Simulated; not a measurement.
How far is this CsEu3W from the hull?

All numbers below come from DFT PBE, scalar-relativistic, plane waves, PAW. All cells share a 420 eV cutoff and Γ-centred k meshes spaced at most about 0.3 Å⁻¹ (about 0.25 or finer for metals, 2π included). Spin is collinear.

Formation energies are uncorrected and refer to the elements' standard structures at the same level.

All energies are static (0 K, no zero-point motion). Spin–orbit coupling, which can matter for W, is left out. The 4f shell of Eu is treated without a Hubbard U, which places its levels poorly. The magnetic state reached may not be the lowest.

The only competitors are the elements: no database compound of this system was among the rivals.

The candidate was reached from: KPdF3 type (Pm-3m).

```cif
data_structure
_symmetry_space_group_name_H-M 'Pm-3m'
_symmetry_Int_Tables_number 221
_cell_length_a 5.8428
_cell_length_b 5.8428
_cell_length_c 5.8428
_cell_angle_alpha 90.000
_cell_angle_beta 90.000
_cell_angle_gamma 90.000
_cell_volume 199.46
loop_
_atom_site_label
_atom_site_type_symbol
_atom_site_symmetry_multiplicity
_atom_site_Wyckoff_symbol
_atom_site_fract_x
_atom_site_fract_y
_atom_site_fract_z
_atom_site_occupancy
Cs1 Cs 1 b 0.50000 0.50000 0.50000 1
Eu1 Eu 3 d 0.00000 0.50000 0.00000 1
W1 W 1 a 0.00000 0.00000 0.00000 1
```

**Question.** Is it stable, and against what?

**Answer.** Not stable. Its formation energy is 0.734 eV/atom. The lowest competing mixture at this composition is this:

```json
{"phase": "Cs", "space group": "-", "source": "element", "share of atoms": "0.2000", "ΔE_f (eV/atom)": "-0.0025"}
{"phase": "Eu", "space group": "-", "source": "element", "share of atoms": "0.6000", "ΔE_f (eV/atom)": "0.000"}
{"phase": "W", "space group": "-", "source": "element", "share of atoms": "0.2000", "ΔE_f (eV/atom)": "0.000"}
```

The lowest database cell of Cs (-0.0025) lies slightly below the reference, hence the non-zero entry.

The mixture lies at -0.001 eV/atom, and the candidate lies at least 0.73 eV/atom above it. The candidate matches no cell in the subsets of the Crystallography Open Database and the Materials Project at hand. The margin is far too high for a likely synthesis. It has the antiperovskite type. It carries parallel moments up to 6.7 μB, with smaller opposite ones on W.
